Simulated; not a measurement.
# RuF3 (ReO3 type): response to moved atoms and strain

Aim: move atoms of RuF3 (ReO3 type) or strain its cell, and read the forces, the stress and the rise in energy. This structure was made by substitution into a known type, so it needn't be the compound's stable form.

Method: DFT PBE, scalar-relativistic, plane waves, PAW.

1 further run of the same task is left out (it didn't finish). Runs told in other sessions of the task aren't counted.

### 1 The structure to begin with

The structure is cubic, space group Pm-3m (No. 221). The conventional cell has a = 4.028 Å, b = 4.028 Å, c = 4.028 Å, α = 90.00°, β = 90.00°, γ = 90.00°. Ru (site symmetry m-3m) is surrounded by 6 F at 2.01 Å. Around F (site symmetry 4/mmm) lie 2 Ru at 2.01 Å.

Structure file:

```
Ru F
1.0
     4.02776    0.00000    0.00000
     0.00000    4.02776    0.00000
     0.00000    0.00000    4.02776
Ru F
1 3
Direct
  0.00000 0.00000 0.00000
  0.50000 0.00000 0.00000
  0.00000 0.00000 0.50000
  0.00000 0.50000 0.00000
```

An earlier run at PBE left this cell at 16.335 Å³/atom and 0.01 GPa (8×8×8 mesh).

The changes: atom 3 (F) moved 0.08 Å along x; atom 2 (F) moved 0.05 Å along z; strain e2 = -0.02, atoms carried along; strain e3 = -0.02, atoms carried along; all atoms moved at random (σ = 0.06 Å), cell strained at random (1 %).

### 2 Atom 3 (F) moved 0.08 Å along x

The input, input.yaml:

```yaml
crystal:
  lattice:
    - [4.0277621223, 0.0, 0.0]
    - [0.0, 4.0277621223, 0.0]
    - [0.0, 0.0, 4.0277621223]
  atoms:
    - { symbol: Ru, position: [0.0, 0.0, 0.0], spin: 1.4 }
    - { symbol: F, position: [0.5, 0.0, 0.0] }
    - { symbol: F, position: [0.0198621462, 0.0, 0.5] }
    - { symbol: F, position: [0.0, 0.5, 0.0] }
basis:
  ecutwfc: 420
  ecutrho_ratio: 4
kpoints:
  mp_grid: { grid: [8, 8, 8] }
hamiltonian:
  xc: pbe
scf:
  occupations: { method: gaussian, width: 0.05 }
  lower_state_search: "off"
output:
  forces: true
  stress: true
  eigenvalues: true
  populations: true
  write_density: true
  write_potential: true
  elf: true
  volumetric_format: npy
magnetization:
  spin_polarized: true
checkpoint:
  read: start.run
  write: ck
  compress: false
  write_wavefunctions: false
  write_every: 100000
```

start.run holds the converged state of the cell before the atoms were moved.

Run with:

```sh
dft run input.yaml --threads 2 --pin off --max-ram 2662MiB --backend cpu --events-out ev --progress --plain --runs-dir out
```

What it wrote:

```text
Warning: checkpoint.read: the run can stay near the saved state's solution: 1 site(s) moved relative to the saved geometry (max |Δs| = 1.986e-2 fractional); the SCF starts from the saved state under `checkpoint.density_extrapolation: transplant`, in force with no word given. A run without `checkpoint.read` takes nothing of the state. A lower free energy from it at the same positions (and U, V and field ramp, if any), with starting moments typed, shows a solution that this start missed, and an equal or higher one rules none out (checkpoint.read, Limitations, in the input reference)
Warning: RAYON_NUM_THREADS=2 ignored (pool sized by the plan → 2); use --threads N
Engine: dft, aarch64-unknown-linux-gnu
Pseudopotentials: kind: paw
Pseudopotential: Ru, paw, valence charge 16, recommended cutoff 420 eV (normal), Ru.paw
Pseudopotential: F, paw, valence charge 7, recommended cutoff 420 eV (normal), F.paw
Functional definition: PBE
  parameter kappa = 0.804
  parameter beta = 0.06672455060314922
  exchange = pbe_x(kappa = kappa, mu = beta*pi^2/3)
  correlation = pbe_c(beta = beta)
Crystal: 4 atoms, lattice volume = 65.342 Å³
Basis set: ecut = 420 eV, 1309 PW (Γ), exchange–correlation on 54×54×54 points (8 copies of the dense FFT grid, shifted against one another)
Bands: 24, of which v1, the nominal top of the filled ones, is band 19 counted from 1 (18 counted from 0)
Symmetry: 4 space group operations
Space group: Pmm2 (ITA 25), of the structure as read, at distance tolerance 4.0e-5 Å
Magnetic group: BNS 25.57 (UNI 155), of the structure as read, at distance tolerance 4.0e-5 Å
k-points: 125 of 512 (time reversal used)
Non-local potential: Ru, projectors of the file, l = 0: 3, l = 1: 2, l = 2: 2, l = 3: 1
Non-local potential: F, projectors of the file, l = 0: 2, l = 1: 2, l = 2: 1
PAW form: soft (Blöchl's): semilocal exchange-correlation on the pseudo side does not see the compensation charge
PAW one-centre angular grid: Ru, 590 points (default); XC on 64 Gauss nodes
PAW one-centre angular grid: F, 110 points (default); XC on 64 Gauss nodes
Initial density: read from a saved state, or passed on in memory by an earlier SCF of this step, an earlier step, the calling program or the single point that the run made first, carried with its atoms to this geometry
Starting moments: Σ|m| = 1.4 μB on 1 of 4 sites; this step starts from the density that it was given
Initial wavefunctions: pseudopotential atomic-orbital guess
Functional: x = pbe(κ = 0.804, μ = 0.2195149727645171), c = pbe(β = 0.06672455060314922)
iter 1 solved again at ethr=1.80e-5 eV; its pass at ethr=3.10e-3 eV (dr2=6.65e-3 eV) is discarded
SCF iter   1: F=—  HF=-8301.332925 eV  |F-HF|=—  |Δ(HF+E_count)|=         —  Δρ=4.84e-3 (↑4.84e-3 ↓3.98e-3)  dr2=6.69e-3  dr2_m=9.33e-4  M=1.942 μB ∫|m|=1.961 μB  β_m=0.30  ethr=1.80e-5  ⟨swp⟩=2.0  Hψ=36799  notcnv=0
preconditioner: auto → none  [metal: Δε(μ)=0.002 eV  Ē_g=14.147 eV  σ=0.050 eV  W_gap=0.03  n_scr=18 (ndim 8)  ℏωp=24.7 eV  f_vac=0.320  D(μ)=5.18/eV (n_scr^D=56)]
SCF iter   2: F=—  HF=-8301.333009 eV  |F-HF|=—  |Δ(HF+E_count)|=   8.37e-5  Δρ=3.29e-3 (↑3.29e-3 ↓2.59e-3)  dr2=2.61e-3  dr2_m=5.03e-4  M=1.941 μB ∫|m|=1.960 μB  β_m=0.54  ethr=1.80e-5  ⟨swp⟩=1.4  Hψ=6236  notcnv=0
SCF iter   3: F=—  HF=-8301.333980 eV  |F-HF|=—  |Δ(HF+E_count)|=   9.72e-4  Δρ=9.75e-4 (↑8.85e-4 ↓9.75e-4)  dr2=1.19e-3  dr2_m=5.38e-5  M=1.941 μB ∫|m|=1.961 μB  β_m=0.44  ethr=7.06e-6  ⟨swp⟩=2.0  Hψ=9659  notcnv=0
SCF iter   4: F=—  HF=-8301.333771 eV  |F-HF|=—  |Δ(HF+E_count)|=   2.09e-4  Δρ=3.38e-4 (↑3.38e-4 ↓2.31e-4)  dr2=3.12e-5  dr2_m=1.46e-5  M=1.940 μB ∫|m|=1.960 μB  β_m=0.52  ethr=3.22e-6  ⟨swp⟩=2.0  Hψ=8560  notcnv=0
SCF iter   5: F=—  HF=-8301.333789 eV  |F-HF|=—  |Δ(HF+E_count)|=   1.76e-5  Δρ=1.01e-4 (↑9.49e-5 ↓1.01e-4)  dr2=1.02e-5  dr2_m=1.78e-6  M=1.940 μB ∫|m|=1.960 μB  β_m=0.49  ethr=8.44e-8  ⟨swp⟩=2.0  Hψ=9162  notcnv=0
SCF iter   6: F=—  HF=-8301.333788 eV  |F-HF|=—  |Δ(HF+E_count)|=   8.53e-7  Δρ=8.52e-5 (↑3.57e-5 ↓8.52e-5)  dr2=2.34e-6  dr2_m=1.31e-6  M=1.940 μB ∫|m|=1.960 μB  β_m=0.55  ethr=2.77e-8  ⟨swp⟩=2.0  Hψ=8893  notcnv=0
SCF iter   7: F=—  HF=-8301.333788 eV  |F-HF|=—  |Δ(HF+E_count)|=   2.58e-7  Δρ=4.32e-5 (↑1.38e-5 ↓4.32e-5)  dr2=3.20e-7  dr2_m=3.83e-7  M=1.940 μB ∫|m|=1.959 μB  β_m=0.73  ethr=6.31e-9  ⟨swp⟩=2.3  Hψ=10162  notcnv=0
iter 8 did not close the SCF: its close was put off for a magnetic moment that had not settled (scf_convergence_deferred on its scf_iter line)
SCF iter   8: F=-8301.333788 eV  HF=-8301.333788 eV  |F-HF|=3.42e-8  |Δ(HF+E_count)|=   2.59e-7  Δρ=1.41e-5 (↑7.15e-6 ↓1.41e-5)  dr2=7.80e-8  dr2_m=3.64e-8  M=1.940 μB ∫|m|=1.959 μB  β_m=0.71  ethr=2.70e-10  ⟨swp⟩=9.0  Hψ=39160  notcnv=0
iter 9 did not close the SCF: its close was put off for a magnetic moment that had not settled (scf_convergence_deferred on its scf_iter line)
SCF iter   9: F=-8301.333788 eV  HF=-8301.333788 eV  |F-HF|=4.42e-8  |Δ(HF+E_count)|=   2.11e-8  Δρ=9.41e-6 (↑4.19e-6 ↓9.41e-6)  dr2=5.71e-8  dr2_m=1.09e-8  M=1.940 μB ∫|m|=1.959 μB  β_m=0.64  ethr=2.11e-10  ⟨swp⟩=5.6  Hψ=36444  notcnv=0
SCF iter  10: F=-8301.333788 eV  HF=-8301.333788 eV  |F-HF|=1.34e-8  |Δ(HF+E_count)|=   4.84e-9  Δρ=3.84e-6 (↑2.61e-6 ↓3.84e-6)  dr2=1.54e-8  dr2_m=1.47e-9  M=1.940 μB ∫|m|=1.959 μB  ethr=1.54e-10  ⟨swp⟩=5.5  Hψ=35362  notcnv=0
SCF 1 converged in 10 iterations: F = -8301.333788 eV  dr2 = 1.54e-8
SCF converged after 10 iterations
Magnetization: 1.9402 μB (19.4701 up, 17.5299 down)
Absolute magnetization: 1.9616 μB (∫|ρ↑−ρ↓|, with the PAW one-centre terms)
Spin contamination: 0.0045 ħ² per cell (⟨S²⟩ above its minimum at these occupations)
Per-site moments (μB) at R_I (Å): [(1.2657927709721226, 0.8307259377243752), (0.08769715320039126, 0.8307259377243752), (0.0840253987177165, 0.8313811301753453), (0.08780439833004719, 0.8307259377243752)]
Free energy (F): -8301.333788 eV
Harris-Foulkes:  -8301.333788 eV  (|F-HF|=1.34e-8)
Internal energy: -8301.327368 eV  (E = F + TS)
E sigma→0 (E₀):  -8301.330578 eV
Entropy (-TS):   -0.006420 eV (-1.605 meV/atom)
Fermi energy:    4.555810 eV
--- Per-component energies (eV) ---
  E_band       = -493.691977
  E_kinetic    = 1124.260763
  E_local      = -4854.309388  (includes V_loc(G=0)·N_el)
  E_nonlocal   = 568.983216
  E_hartree    = 1812.920847
  E_xc         = -423.933095
  E_vxc        = -537.914977  (∫ρ·V_xc dr)
  E_paw        = -4063.226092  (= ΣΔE_a)
  E_vpaw       = -420.561363  (= ΣTr[D̂ρ^β])
  E_aug_tail   = 0.006262  (compensation charges beyond the density's cutoff)
  E_ewald      = -2466.029881
  E_smearing   = -0.006420  (= −TS)
  E_closure    = -0.000000  (closes the sum)
  Σ components = -8301.333788   (vs F -8301.333788, Δ=0.00e0)
--- Forces (eV/Å), atoms counted from 1 ---
  atom   1  Ru     0.09292611     0.00000000     0.00000000
  atom   2  F      0.05847219     0.00000000     0.00000000
  atom   3  F     -0.13477801     0.00000000     0.00000000
  atom   4  F     -0.01660973     0.00000000     0.00000000
  max |Σ_I F_I| component: 1.06e-5 eV/Å
--- Stress (GPa, compression-positive) ---
       -0.084781       0.000000       0.000000
        0.000000      -0.045208       0.000000
        0.000000       0.000000       0.022068
  P = ⅓ Tr σ = -0.0360 GPa (-0.360 kbar)
--- Band table (eV; the first three rows and the last of 250) ---
  k-point 0 ↑: bands = ["-69.6432", "-39.6768", "-39.6607", "-39.6543", "-19.8571", "-19.5218", "-19.4994", "-1.8916", "-1.8909", "-1.8860", "-0.2102", "-0.2042", "-0.2028", "-0.1342", "-0.1333", "-0.1209", "2.1558", "2.1580", "2.2132", "3.6357", "3.6631", "8.2083", "15.2206", "17.0121"]
  k-point 1 ↑: bands = ["-69.6431", "-39.6767", "-39.6607", "-39.6577", "-19.8332", "-19.5207", "-19.4743", "-2.2301", "-1.8776", "-1.8714", "-0.4072", "-0.3442", "-0.3108", "-0.1718", "-0.1655", "-0.1445", "2.1552", "2.4002", "2.4169", "3.6391", "4.1419", "8.4428", "14.9051", "16.3447"]
  k-point 2 ↑: bands = ["-69.6430", "-39.6765", "-39.6658", "-39.6604", "-19.7874", "-19.5189", "-19.3990", "-2.9915", "-1.8357", "-1.8291", "-0.7078", "-0.6934", "-0.6019", "-0.1828", "-0.1719", "-0.1680", "2.1610", "2.8854", "2.8894", "3.6421", "4.9930", "9.1280", "13.8436", "16.4987"]
  k-point 124 ↓: bands = ["-68.3957", "-38.3800", "-38.3771", "-38.3741", "-19.1166", "-19.1092", "-19.0958", "-3.6849", "-3.6529", "-3.5151", "-1.9209", "-1.9098", "-1.9064", "0.6359", "0.6414", "0.6482", "5.3050", "5.3215", "5.3251", "8.5649", "8.5992", "12.9342", "15.2142", "15.2688"]
--- Löwdin populations: 4 sites ---
  site symbol       q [e]    m [muB]
     0     Ru     14.5372     1.5928
     1      F      7.4432     0.1032
     2      F      7.4449     0.0992
     3      F      7.4435     0.1033
  spilling = 0.003544 (of n_electrons = 37.000000)
```

It took 32 s on 2 threads of Arm Neoverse V2, shared host; peak memory 0.57 GiB.

This gives: volume 16.335 Å³/atom, pressure -0.04 GPa, no gap, spin moments in the atoms' spheres Ru 1.27; F 0.09, 0.08 μB.

Forces on the atoms, as numbers:

```
atom  x (eV/Å)  y (eV/Å)  z (eV/Å)
 Ru1     0.093     0.000     0.000
  F2     0.058     0.000     0.000
  F3    -0.135     0.000     0.000
  F4    -0.017     0.000     0.000
```

Density in a lattice plane of the grid's cell (edges 4.03 and 4.03 Å, at 0.000 of the third edge), which holds Ru and F.

Ten even steps from '0' (0.01 e/Å³) to '9' (13.19 e/Å³):
```
775420000247874200002457
554310000123432100001345
222100000001110000000122
110000000000000000000001
000000000000000000000000
000000000000000000000000
111000000000000000000001
443100000000000000000013
775310000000000000000135
997410000000000000000147
775310000000000000000135
443100000000000000000013
111000000000000000000001
000000000000000000000000
000000000000000000000000
110000000000000000000001
222100000001110000000122
554310000123432100001345
775420000247874200002457
776421001258985210012467
```
Columns run along the first of these edges and rows up along the second, over one cell in 24 and 20 even steps from the bottom left corner. Atoms in the plane (fractional): Ru at (0.00, 0.00), F at (0.50, 0.00), F at (0.02, 0.50).

ELF in the same plane.

Ten even steps from ' ' (0.00) to '@' (0.82):
```
--++####++::..--%%@@%%######%%@@%%--..::++####++
**##%%##++--..--##@@@@@@@@@@@@@@##--..--++##%%##
++**##**++::..::==##@@@@@@@@@@%%++::..::++**##**
::------::......::++##%%%%%%##++::....::::------
............      ::==++**++==::..    ..........
++++==--::..        ..::::::..        ....::--==
%%%%%%##**==::                      ..::==**##%%
%%%%@@@@%%##==::                    ::++##%%@@@@
**##%%@@@@%%**==..                ..==**%%@@@@%%
++**%%@@@@@@##==::                ::==##@@@@@@##
**##%%@@@@%%**==..                ..==**%%@@@@%%
%%%%@@@@%%##==::                    ::++##%%@@@@
%%%%%%##**==::                      ..::==**##%%
++++==--::..        ..::::::..        ....::--==
............      ::==++**++==::..    ..........
::------::......::++##%%%%%%##++::....::::------
++**##**++::..::==##@@@@@@@@@@%%++::..::++**##**
**##%%##++--..--##@@@@@@@@@@@@@@##--..--++##%%##
--++####++::..--%%@@%%######%%@@%%--..::++####++
..--++**==::..==%%@@%%**++**%%@@%%==..::==**++--
```
Columns run along the first of these edges and rows up along the second, over one cell in 24 and 20 even steps from the bottom left corner. Atoms in the plane (fractional): Ru at (0.00, 0.00), F at (0.50, 0.00), F at (0.02, 0.50).

Both are smooth fields of the valence electrons: close to the nuclei they are not physical.

Spin density (up less down) in a lattice plane of the grid's cell (edges 4.03 and 4.03 Å, at 0.000 of the third edge), which holds Ru and F.

Values in e/Å³, 12 rows by 12 columns:
```
 0.64  0.61  0.30  0.06  0.00  0.04  0.17  0.03  0.00  0.06  0.30  0.61
 0.29  0.30  0.15  0.03  0.00  0.01  0.03  0.01  0.00  0.03  0.15  0.30
 0.07  0.06  0.03  0.01  0.00  0.00  0.00  0.00  0.00  0.01  0.04  0.06
-0.01  0.00  0.00  0.00  0.00  0.00  0.00  0.00  0.00  0.00  0.00  0.00
-0.03  0.02  0.02  0.00  0.00  0.00  0.00  0.00  0.00  0.00  0.01  0.03
 0.18  0.19  0.05  0.00  0.00  0.00  0.00  0.00  0.00  0.00  0.02  0.12
-0.03  0.02  0.02  0.00  0.00  0.00  0.00  0.00  0.00  0.00  0.01  0.03
-0.01  0.00  0.00  0.00  0.00  0.00  0.00  0.00  0.00  0.00  0.00  0.00
 0.07  0.06  0.03  0.01  0.00  0.00  0.00  0.00  0.00  0.01  0.04  0.06
 0.29  0.30  0.15  0.03  0.00  0.01  0.03  0.01  0.00  0.03  0.15  0.30
 0.64  0.61  0.30  0.06  0.00  0.04  0.17  0.03  0.00  0.06  0.30  0.61
 1.05  0.64  0.29  0.07 -0.01 -0.04  0.18 -0.04 -0.01  0.07  0.29  0.64
```
Columns run along the first of these edges and rows up along the second, over one cell in 12 and 12 even steps from the bottom left corner. Atoms in the plane (fractional): Ru at (0.00, 0.00), F at (0.50, 0.00), F at (0.02, 0.50).

Outside the cores ELF peaks at 0.83 beside F, off the lines to its neighbours, 0.5 Å from F.

(Continued in part 2 of 3.)
